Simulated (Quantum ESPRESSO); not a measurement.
# AlN (F-43m): zone-centre phonons, part 3 of 4

Which modes does AlN (F-43m) have at the zone centre?

Quantum ESPRESSO 7.5; DFT LDA, scalar-relativistic, plane waves, PseudoDojo norm-conserving pseudopotentials.

So far. Step 6 (Modes with the sum rule): The rule moves no optical mode by more than 0.1 cm⁻¹. Step 7 (Modes along a direction of q (1 0 0)): The field moves one mode, from 670 to 907 cm⁻¹; the others stay.

### 9. Linear response at Γ, volume × 0.94

It starts from a fresh copy of the ground state of step 8.

The input, ph.in:

```
phonons
&INPUTPH
  prefix = 'x'
  outdir = './tmp'
  fildyn = 's.dyn'
  tr2_ph = 1.0d-18
  epsil  = .true.
/
0.000000000000 0.000000000000 0.000000000000
```

Command:

```sh
$ OMP_NUM_THREADS=1 mpirun -n 4 ph.x -nk 4 -in ph.in > ph.out
```

The program printed:

```text
[banners, grids, parts of the stress and lines that vanish by symmetry left out]
[banner, memory and clock lines left out]
Program PHONON v.7.5

     ./tmp/x.save/

     IMPORTANT: XC functional enforced from input :
     Exchange-correlation= PW
                           (   1   4   0   0   0   0   0)
     Any further DFT definition will be discarded
     Please, verify this is what you really want

     G-vector sticks info

     Reading collected, re-writing distributed wavefunctions in ./tmp/

     Number and degeneracy of irreps per q-point
       N         xq(1)         xq(2)         xq(3)   N irreps
       1   0.000000000   0.000000000   0.000000000       2
        3   3

     Calculation of q =    0.0000000   0.0000000   0.0000000

     phonons

     bravais-lattice index     =            0
     lattice parameter (alat)  =       5.6717  a.u.
     unit-cell volume          =     129.0119 (a.u.)^3
     number of atoms/cell      =            2
     number of atomic types    =            2
     kinetic-energy cut-off    =      92.0000  Ry
     charge density cut-off    =     368.0000  Ry
     convergence threshold     =      1.0E-18
     beta                      =       0.7000
     number of iterations used =            4
     Exchange-correlation= PW
                           (   1   4   0   0   0   0   0)

     celldm(1)=    5.67172  celldm(2)=    0.00000  celldm(3)=    0.00000
     celldm(4)=    0.00000  celldm(5)=    0.00000  celldm(6)=    0.00000

     crystal axes: (cart. coord. in units of alat)
               a(1) = ( -0.7071  0.0000  0.7071 )
               a(2) = (  0.0000  0.7071  0.7071 )
               a(3) = ( -0.7071  0.7071  0.0000 )

     reciprocal axes: (cart. coord. in units 2 pi/alat)
               b(1) = ( -0.7071 -0.7071  0.7071 )
               b(2) = (  0.7071  0.7071  0.7071 )
               b(3) = ( -0.7071  0.7071 -0.7071 )

     Atoms inside the unit cell:

     Cartesian axes

     site n.  atom      mass           positions (alat units)
        1  Al     26.9815   tau(    1) = (    0.00000    0.00000    0.00000  )
        2  N      14.0070   tau(    2) = (   -1.06066    1.06066    1.06066  )

     Computing dynamical matrix for
                    q = (   0.0000000   0.0000000   0.0000000 )

     25 Sym.Ops. (with q -> -q+G )

     G cutoff =  299.8596  (  15353 G-vectors)     FFT grid: ( 36, 36, 36)
     number of k points=    72
                       cart. coord. in units 2pi/alat
        k(    1) = (   0.0000000   0.0000000   0.0000000), wk =   0.0011574
        k(    2) = (  -0.0589256   0.0589256  -0.0589256), wk =   0.0092593
        k(    3) = (  -0.1178511   0.1178511  -0.1178511), wk =   0.0092593
        [... further k-points left out ...]

     PseudoPot. # 1 for Al read from file:
     ./pseudo/Al.upf
     Pseudo is Norm-conserving + core correction, Zval =  3.0
     Using radial grid of 1854 points,  6 beta functions with:
                l(1) =   0
                l(2) =   0
                l(3) =   1
                l(4) =   1
                l(5) =   2
                l(6) =   2

     PseudoPot. # 2 for N  read from file:
     ./pseudo/N.upf
     Pseudo is Norm-conserving + core correction, Zval =  5.0
     Using radial grid of 1058 points,  4 beta functions with:
                l(1) =   0
                l(2) =   0
                l(3) =   1
                l(4) =   1

     Mode symmetry, T_d (-43m)  point group:

     Electric field:
     Dielectric constant
     Born effective charges as d Force / d E

     Atomic displacements:
     There are    2 irreducible representations

     Representation     1      3 modes -  To be done

     Representation     2      3 modes -  To be done

     Alpha used in Ewald sum =   2.8000

     Electric Fields Calculation

      iter #   1   av.it.:   7.0
      thresh= 1.000E-02 alpha_mix =  0.700 |ddv_scf|^2 =  4.948E-08

      iter #   2   av.it.:  11.9
      thresh= 2.224E-05 alpha_mix =  0.700 |ddv_scf|^2 =  3.989E-10

      iter #   3   av.it.:  12.3
      thresh= 1.997E-06 alpha_mix =  0.700 |ddv_scf|^2 =  2.918E-11

      iter #   4   av.it.:  12.3
      thresh= 5.402E-07 alpha_mix =  0.700 |ddv_scf|^2 =  2.493E-13

      iter #   5   av.it.:  11.4
      thresh= 4.993E-08 alpha_mix =  0.700 |ddv_scf|^2 =  4.714E-16

      iter #   6   av.it.:  12.2
      thresh= 2.171E-09 alpha_mix =  0.700 |ddv_scf|^2 =  3.382E-18

      iter #   7   av.it.:  12.3
      thresh= 1.839E-10 alpha_mix =  0.700 |ddv_scf|^2 =  2.609E-20

     End of electric fields calculation

          Dielectric constant in cartesian axis

          (       4.397657115      -0.000000000      -0.000000000 )
          (      -0.000000000       4.397657115      -0.000000000 )
          (      -0.000000000      -0.000000000       4.397657115 )

          Effective charges (d Force / dE) in cartesian axis without acoustic sum rule applied (asr)

           atom    1  Al    Mean Z*:        2.52036
      Ex  (        2.52036        0.00000       -0.00000 )
      Ey  (       -0.00000        2.52036        0.00000 )
      Ez  (       -0.00000        0.00000        2.52036 )
           atom    2  N     Mean Z*:       -2.52022
      Ex  (       -2.52022        0.00000        0.00000 )
      Ey  (        0.00000       -2.52022        0.00000 )
      Ez  (        0.00000        0.00000       -2.52022 )

          Effective charges Sum: Mean:        0.00014
              0.00014        0.00000        0.00000
              0.00000        0.00014        0.00000
              0.00000        0.00000        0.00014

          Effective charges (d Force / dE) in cartesian axis with asr applied:
           atom    1  Al    Mean Z*:        2.52029
      E*x (        2.52029       -0.00000       -0.00000 )
      E*y (       -0.00000        2.52029       -0.00000 )
      E*z (       -0.00000       -0.00000        2.52029 )
           atom    2  N     Mean Z*:       -2.52029
      E*x (       -2.52029        0.00000        0.00000 )
      E*y (        0.00000       -2.52029        0.00000 )
      E*z (        0.00000        0.00000       -2.52029 )

     Representation #   1 modes #   1   2   3

     Self-consistent Calculation

      iter #   1   av.it.:   8.0
      thresh= 1.000E-02 alpha_mix =  0.700 |ddv_scf|^2 =  5.844E-07

      iter #   2   av.it.:  12.4
      thresh= 7.644E-05 alpha_mix =  0.700 |ddv_scf|^2 =  4.975E-09

      iter #   3   av.it.:  12.5
      thresh= 7.053E-06 alpha_mix =  0.700 |ddv_scf|^2 =  8.408E-11

      iter #   4   av.it.:  12.4
      thresh= 9.170E-07 alpha_mix =  0.700 |ddv_scf|^2 =  6.925E-13

      iter #   5   av.it.:  12.3
      thresh= 8.321E-08 alpha_mix =  0.700 |ddv_scf|^2 =  1.691E-15

      iter #   6   av.it.:  12.2
      thresh= 4.112E-09 alpha_mix =  0.700 |ddv_scf|^2 =  1.808E-17

      iter #   7   av.it.:  12.3
      thresh= 4.252E-10 alpha_mix =  0.700 |ddv_scf|^2 =  1.612E-19

     End of self-consistent calculation

     Convergence has been achieved

     Representation #   2 modes #   4   5   6

     Self-consistent Calculation

      iter #   1   av.it.:   5.9
      thresh= 1.000E-02 alpha_mix =  0.700 |ddv_scf|^2 =  3.598E-09

      iter #   2   av.it.:  12.6
      thresh= 5.998E-06 alpha_mix =  0.700 |ddv_scf|^2 =  2.290E-10

      iter #   3   av.it.:  12.2
      thresh= 1.513E-06 alpha_mix =  0.700 |ddv_scf|^2 =  3.957E-12

      iter #   4   av.it.:  12.4
      thresh= 1.989E-07 alpha_mix =  0.700 |ddv_scf|^2 =  3.175E-14

      iter #   5   av.it.:  12.8
      thresh= 1.782E-08 alpha_mix =  0.700 |ddv_scf|^2 =  1.401E-16

      iter #   6   av.it.:  12.7
      thresh= 1.184E-09 alpha_mix =  0.700 |ddv_scf|^2 =  4.420E-18

      iter #   7   av.it.:  12.5
      thresh= 2.102E-10 alpha_mix =  0.700 |ddv_scf|^2 =  2.691E-20

     End of self-consistent calculation

     Convergence has been achieved

     Number of q in the star =    1
     List of q in the star:
          1   0.000000000   0.000000000   0.000000000

          Dielectric constant in cartesian axis

          (       4.397657115      -0.000000000      -0.000000000 )
          (      -0.000000000       4.397657115      -0.000000000 )
          (      -0.000000000      -0.000000000       4.397657115 )

          Effective charges (d Force / dE) in cartesian axis without acoustic sum rule applied (asr)

           atom    1  Al    Mean Z*:        2.52036
      Ex  (        2.52036        0.00000       -0.00000 )
      Ey  (       -0.00000        2.52036        0.00000 )
      Ez  (       -0.00000        0.00000        2.52036 )
           atom    2  N     Mean Z*:       -2.52022
      Ex  (       -2.52022        0.00000        0.00000 )
      Ey  (        0.00000       -2.52022        0.00000 )
      Ez  (        0.00000        0.00000       -2.52022 )

          Effective charges Sum: Mean:        0.00014
              0.00014        0.00000        0.00000
              0.00000        0.00014        0.00000
              0.00000        0.00000        0.00014

          Effective charges (d Force / dE) in cartesian axis with asr applied:
           atom    1  Al    Mean Z*:        2.52029
      E*x (        2.52029       -0.00000       -0.00000 )
      E*y (       -0.00000        2.52029       -0.00000 )
      E*z (       -0.00000       -0.00000        2.52029 )
           atom    2  N     Mean Z*:       -2.52029
      E*x (       -2.52029        0.00000        0.00000 )
      E*y (        0.00000       -2.52029        0.00000 )
      E*z (        0.00000        0.00000       -2.52029 )

     Diagonalizing the dynamical matrix

     q = (    0.000000000   0.000000000   0.000000000 )

 **************************************************************************
     freq (    1) =      -0.045699 [THz] =      -1.524346 [cm-1]
     freq (    2) =      -0.045699 [THz] =      -1.524346 [cm-1]
     freq (    3) =      -0.045699 [THz] =      -1.524346 [cm-1]
     freq (    4) =      21.888802 [THz] =     730.131838 [cm-1]
     freq (    5) =      21.888802 [THz] =     730.131838 [cm-1]
     freq (    6) =      21.888802 [THz] =     730.131838 [cm-1]
 **************************************************************************

     Mode symmetry, T_d (-43m)  point group:

     freq (   1-   3) =         -1.5  [cm-1]   --> T_2  G_15 P_4   I+R
     freq (   4-   6) =        730.1  [cm-1]   --> T_2  G_15 P_4   I+R
```

Elapsed: 49 s, on 4 MPI ranks of Arm Neoverse V2, shared host.

Read from the output:

* miss of the charge sum rule: 1.40e-4 e
* largest acoustic frequency at the zone centre before the sum rule: -1.52 cm⁻¹
* highest optical zone-centre mode (no LO-TO term): 730.1 cm⁻¹
* lowest optical zone-centre mode: 730.1 cm⁻¹
* mean high-frequency dielectric constant: 4.398
* largest Born charge in size (third of the trace): 2.520 e

Born charge (rows field, columns displacement), before the sum rule (e), principal values of the symmetric part by kind of site:

```
atom  atoms with these values    low  middle   high   mean
 Al1                        1   2.52    2.52   2.52   2.52
  N2                        1  -2.52   -2.52  -2.52  -2.52
```

In full for N2:

```
-2.52  0.00  0.00
 0.00 -2.52  0.00
 0.00  0.00 -2.52
```

High-frequency dielectric tensor:

```
4.40 0.00 0.00
0.00 4.40 0.00
0.00 0.00 4.40
```

The highest optical mode without the LO-TO term lies at 730.1 cm⁻¹.

### 10. Self-consistent run for the response, volume × 0.97

The input, scf.in:

```
&CONTROL
  calculation = 'scf'
  prefix      = 'x'
  outdir      = './tmp'
  pseudo_dir  = './pseudo'
  tprnfor     = .true.
  tstress     = .true.
/
&SYSTEM
  ibrav       = 0
  nat         = 2
  ntyp        = 2
  ecutwfc     = 92.0
  occupations = 'fixed'
  nbnd        = 6
/
&ELECTRONS
  conv_thr         = 1.0d-12
  mixing_beta      = 0.7
  electron_maxstep = 100
/
ATOMIC_SPECIES
 Al     26.9815  Al.upf
 N      14.0070  N.upf
CELL_PARAMETERS angstrom
    -2.144613320    0.000000000    2.144613320
     0.000000000    2.144613320    2.144613320
    -2.144613320    2.144613320    0.000000000
ATOMIC_POSITIONS crystal
 Al     0.000000000   0.000000000   0.000000000
 N      0.750000000   0.750000000   0.750000000
K_POINTS automatic
 12 12 12 0 0 0
```

Command:

```sh
$ OMP_NUM_THREADS=1 mpirun -n 4 pw.x -nk 4 -in scf.in > scf.out
```

The program printed:

```text
[banners, grids, parts of the stress and lines that vanish by symmetry left out]
[banner, memory and clock lines left out]
Program PWSCF v.7.5

[...]
kinetic-energy cutoff     =      92.0000  Ry
     charge density cutoff     =     368.0000  Ry
     scf convergence threshold =      1.0E-12
[...]
Exchange-correlation= SLA  PW   NOGX NOGC
                           (   1   4   0   0   0   0   0)
[...]
24 Sym. Ops. (no inversion) found
[...]
number of k points=    72
[...]
End of self-consistent calculation
[...]
highest occupied, lowest unoccupied level (ev):     7.2222   10.5072
!    total energy              =     -25.68328560 Ry
[...]
convergence has been achieved in  19 iterations
[...]
atom    1 type  1   force =     0.00000000    0.00000000   -0.00000000
     atom    2 type  2   force =    -0.00000000   -0.00000000    0.00000000
     Total force =     0.000000     Total SCF correction =     0.000000
[...]
total   stress  (Ry/bohr**3)                   (kbar)     P=       68.04
[...]
XML data file, charge density, pseudopotentials, collected wavefunctions
```

Elapsed: 6.3 s, on 4 MPI ranks; 25 s of CPU time.

Read from the output:

```
volume per atom   : 9.864 Å³
pressure          : 6.804 GPa
gap on the k-mesh : 3.285 eV
```

### 11. Linear response at Γ, volume × 0.97

It starts from a fresh copy of the ground state of step 10.

ph.in is that of step 9.

Command:

```sh
$ OMP_NUM_THREADS=1 mpirun -n 4 ph.x -nk 4 -in ph.in > ph.out
```

The program printed:

```text
[banners, grids, parts of the stress and lines that vanish by symmetry left out]
[banner, memory and clock lines left out]
Program PHONON v.7.5

[...]
Exchange-correlation= PW
                           (   1   4   0   0   0   0   0)
[...]
kinetic-energy cut-off    =      92.0000  Ry
     charge density cut-off    =     368.0000  Ry
     convergence threshold     =      1.0E-18
[...]
Exchange-correlation= PW
                           (   1   4   0   0   0   0   0)
[...]
q = (   0.0000000   0.0000000   0.0000000 )
     25 Sym.Ops. (with q -> -q+G )
     G cutoff =  306.2061  (  16049 G-vectors)     FFT grid: ( 36, 36, 36)
     number of k points=    72
[...]
Mode symmetry, T_d (-43m)  point group:
[...]
Dielectric constant
[...]
End of electric fields calculation
          Dielectric constant in cartesian axis
          (       4.440287295      -0.000000000      -0.000000000 )
[...]
Ey  (        0.00000        2.52466        0.00000 )
      Ez  (       -0.00000       -0.00000        2.52466 )
           atom    2  N     Mean Z*:       -2.52450
      Ex  (       -2.52450       -0.00000       -0.00000 )
      Ey  (       -0.00000       -2.52450        0.00000 )
      Ez  (       -0.00000        0.00000       -2.52450 )
          Effective charges Sum: Mean:        0.00015
[...]
Effective charges (d Force / dE) in cartesian axis with asr applied:
           atom    1  Al    Mean Z*:        2.52458
[...]
atom    2  N     Mean Z*:       -2.52458
[...]
q = (    0.000000000   0.000000000   0.000000000 )
[...]
freq (    1) =       0.031025 [THz] =       1.034870 [cm-1]
     freq (    2) =       0.031025 [THz] =       1.034870 [cm-1]
     freq (    3) =       0.031025 [THz] =       1.034870 [cm-1]
     freq (    4) =      20.953962 [THz] =     698.948951 [cm-1]
     freq (    5) =      20.953962 [THz] =     698.948951 [cm-1]
     freq (    6) =      20.953962 [THz] =     698.948951 [cm-1]
[...]
Mode symmetry, T_d (-43m)  point group:
     freq (   1-   3) =          1.0  [cm-1]   --> T_2  G_15 P_4   I+R
     freq (   4-   6) =        698.9  [cm-1]   --> T_2  G_15 P_4   I+R
```

It took 49 s on 4 MPI ranks; 3.3 min of CPU time.

This step gave:

```yaml
miss_of_the_charge_sum_rule: 1.60e-4 e
largest_acoustic_frequency_at_the_zone_centre_before_the_sum_rule: 1.03 cm⁻¹
highest_optical_zone_centre_mode_no_lo_to_term: 699.0 cm⁻¹
lowest_optical_zone_centre_mode: 699.0 cm⁻¹
mean_high_frequency_dielectric_constant: 4.440
largest_born_charge_in_size_third_of_the_trace: 2.525 e
```

Born charge (rows field, columns displacement), before the sum rule (e), principal values of the symmetric part by kind of site:

```
atom  atoms with these values    low  middle   high   mean
 Al1                        1   2.52    2.52   2.52   2.52
  N2                        1  -2.52   -2.52  -2.52  -2.52
```

In full for N2:

```
-2.52  0.00  0.00
 0.00 -2.52  0.00
 0.00  0.00 -2.52
```

The highest optical mode without the LO-TO term lies at 699.0 cm⁻¹, -31.2 from the run before.

### 12. Ground state, volume × 1.03

Edit scf.in of step 10 so:

```diff
@@ -25,5 +25,5 @@
 CELL_PARAMETERS angstrom
-    -2.144613320    0.000000000    2.144613320
-     0.000000000    2.144613320    2.144613320
-    -2.144613320    2.144613320    0.000000000
+    -2.187950518    0.000000000    2.187950518
+     0.000000000    2.187950518    2.187950518
+    -2.187950518    2.187950518    0.000000000
 ATOMIC_POSITIONS crystal
```

Command:

```sh
$ OMP_NUM_THREADS=1 mpirun -n 4 pw.x -nk 4 -in scf.in > scf.out
```

The program printed:

```text
[banners, grids, parts of the stress and lines that vanish by symmetry left out]
[banner, memory and clock lines left out]
Program PWSCF v.7.5

[...]
kinetic-energy cutoff     =      92.0000  Ry
     charge density cutoff     =     368.0000  Ry
     scf convergence threshold =      1.0E-12
[...]
Exchange-correlation= SLA  PW   NOGX NOGC
                           (   1   4   0   0   0   0   0)
[...]
24 Sym. Ops. (no inversion) found
[...]
number of k points=    72
[...]
End of self-consistent calculation
[...]
highest occupied, lowest unoccupied level (ev):     6.5908    9.8466
!    total energy              =     -25.68338729 Ry
[...]
convergence has been achieved in  23 iterations
[...]
atom    1 type  1   force =    -0.00000000   -0.00000000    0.00000000
     atom    2 type  2   force =    -0.00000000   -0.00000000    0.00000000
     Total force =     0.000000     Total SCF correction =     0.000000
[...]
total   stress  (Ry/bohr**3)                   (kbar)     P=      -58.49
[...]
XML data file, charge density, pseudopotentials, collected wavefunctions
```

The job ended after 7.4 s (4 MPI ranks).

Read from the output:

| Property | Result |
| --- | --- |
| volume per atom | 10.47 Å³ |
| pressure | -5.849 GPa |
| gap on the k-mesh | 3.256 eV |

### 13. Linear response at Γ, volume × 1.03

It starts from a fresh copy of the ground state of step 12.

ph.in is that of step 11.

Command:

```sh
$ OMP_NUM_THREADS=1 mpirun -n 4 ph.x -nk 4 -in ph.in > ph.out
```

The program printed:

```text
[banners, grids, parts of the stress and lines that vanish by symmetry left out]
[banner, memory and clock lines left out]
Program PHONON v.7.5

[...]
Exchange-correlation= PW
                           (   1   4   0   0   0   0   0)
[...]
kinetic-energy cut-off    =      92.0000  Ry
     charge density cut-off    =     368.0000  Ry
     convergence threshold     =      1.0E-18
[...]
Exchange-correlation= PW
                           (   1   4   0   0   0   0   0)
[...]
q = (   0.0000000   0.0000000   0.0000000 )
     25 Sym.Ops. (with q -> -q+G )
     G cutoff =  318.7064  (  16865 G-vectors)     FFT grid: ( 36, 36, 36)
     number of k points=    72
[...]
Mode symmetry, T_d (-43m)  point group:
[...]
Dielectric constant
[...]
End of electric fields calculation
          Dielectric constant in cartesian axis
          (       4.537709510       0.000000000       0.000000000 )
[...]
Ey  (       -0.00000        2.53311        0.00000 )
      Ez  (        0.00000        0.00000        2.53311 )
           atom    2  N     Mean Z*:       -2.53294
      Ex  (       -2.53294       -0.00000       -0.00000 )
      Ey  (       -0.00000       -2.53294        0.00000 )
      Ez  (       -0.00000        0.00000       -2.53294 )
          Effective charges Sum: Mean:        0.00017
[...]
Effective charges (d Force / dE) in cartesian axis with asr applied:
           atom    1  Al    Mean Z*:        2.53302
[...]
atom    2  N     Mean Z*:       -2.53302
[...]
q = (    0.000000000   0.000000000   0.000000000 )
[...]
freq (    1) =      -0.018664 [THz] =      -0.622558 [cm-1]
     freq (    2) =      -0.018664 [THz] =      -0.622558 [cm-1]
     freq (    3) =      -0.018664 [THz] =      -0.622558 [cm-1]
     freq (    4) =      19.234847 [THz] =     641.605444 [cm-1]
     freq (    5) =      19.234847 [THz] =     641.605444 [cm-1]
     freq (    6) =      19.234847 [THz] =     641.605444 [cm-1]
[...]
Mode symmetry, T_d (-43m)  point group:
     freq (   1-   3) =         -0.6  [cm-1]   --> T_2  G_15 P_4   I+R
     freq (   4-   6) =        641.6  [cm-1]   --> T_2  G_15 P_4   I+R
```

Wall time 50 s (4 MPI ranks); 3.4 min of CPU time.

This step gave:

| Quantity | Value |
| --- | --- |
| miss of the charge sum rule | 1.70e-4 e |
| largest acoustic frequency at the zone centre before the sum rule | -0.62 cm⁻¹ |
| highest optical zone-centre mode (no LO-TO term) | 641.6 cm⁻¹ |
| lowest optical zone-centre mode | 641.6 cm⁻¹ |
| mean high-frequency dielectric constant | 4.538 |
| largest Born charge in size (third of the trace) | 2.533 e |

Born charge (rows field, columns displacement), before the sum rule (e), principal values of the symmetric part by kind of site:

```
atom  atoms with these values    low  middle   high   mean
 Al1                        1   2.53    2.53   2.53   2.53
  N2                        1  -2.53   -2.53  -2.53  -2.53
```

In full for N2:

```
-2.53  0.00  0.00
 0.00 -2.53  0.00
 0.00  0.00 -2.53
```

The highest optical mode without the LO-TO term lies at 641.6 cm⁻¹, -57.3 from the run before.

(Continued in part 4 of 4.)

[Host names and launcher messages were left out of these logs when they were recorded.]

[Logs are printed without paths, hosts, clocks, repeated set-up lines and the standing remarks that a program may print on its own settings, such as how far it seeks lower states.]

[Hosts, paths, dates, database ids (printed as entryN), source tags and the programs' standing remarks are cut or masked in the printed files.]
